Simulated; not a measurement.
A generator proposed this cell of Al₃Cu.

Space group Cmmm (No. 65). a = 5.316 Å, b = 8.440 Å, c = 2.658 Å, α = 90.00°, β = 90.00°, γ = 90.00°
```
atom  site  symmetry       x       y       z
  Al    2a       mmm  0.0000  0.0000  0.0000
  Al    4f     ..2/m  0.2500  0.2500  0.5000
  Cu    2b       mmm  0.5000  0.0000  0.0000
```

Theory: DFT PBE, scalar-relativistic, plane waves, PAW. Cutoff 420 eV; k points 4×4×6 on the computed 4-atom cell (Γ-centred); Gaussian smearing, width 0.10 eV; no spin polarisation.

Energies over the elements count from the elements' standard structures at the same level, with no fitted energy shifts.

**Question.** How far from equilibrium is it?

**Answer.** The pressure is 2.9 GPa (the mean over three directions, positive in compression), the largest force is 0.00 eV/Å (symmetry fixes the atoms), and the energy is +0.02 eV/atom against the elements. The shortest distance is 2.66 Å.

**Question.** How much does it gain on relaxing, and where does it end?

**Answer.** Relaxing gains under 0.1 eV/atom (the start's value is from the coarse mesh, so the gain is rough) in 9 ionic steps and ends at −0.05 eV/atom on the finer mesh. The symmetry stays Cmmm (No. 65). The volume per atom grows by 1.4 %, from 14.9 to 15.1 Å³. The shortest distance goes from 2.66 Å (Al–Cu, Al–Al and Cu–Cu) to 2.74 Å (Al–Cu and Al–Al). Conventional cell: a = 5.480 Å, b = 7.790 Å, c = 2.834 Å. Al on a site of symmetry mmm has 2 Cu at 2.74 Å and 10 Al at 2.77–2.83 Å; Al on a site of symmetry 2/m has 8 Al at 2.74–2.83 Å and 4 Cu at 2.77 Å; around Cu lie 10 Al at 2.74–2.77 Å and 2 Cu at 2.83 Å.

The last run used a 10×10×18 mesh (in the run's order of axes) for its 4-atom cell and Gaussian smearing of 0.10 eV. The relaxation can't lower the symmetry of the start. A later test with randomly moved atoms came back to the same energy, though modes that don't fit the test's cell weren't probed.

Wall time of the runs with 4 atoms in the input, where recorded: PBE single point, 5.9 s; PBE cell relaxation, 8.3 min. They ran on one thread of Intel Xeon at 2.5 GHz (Skylake/Cascade Lake). Launch command: `dft run input.yaml --threads 1 --pin off --max-ram 2560MiB --backend cpu --events-out ev --progress --plain --runs-dir out`. This isn't a like-for-like benchmark. The hosts were shared, and the program was a development build.
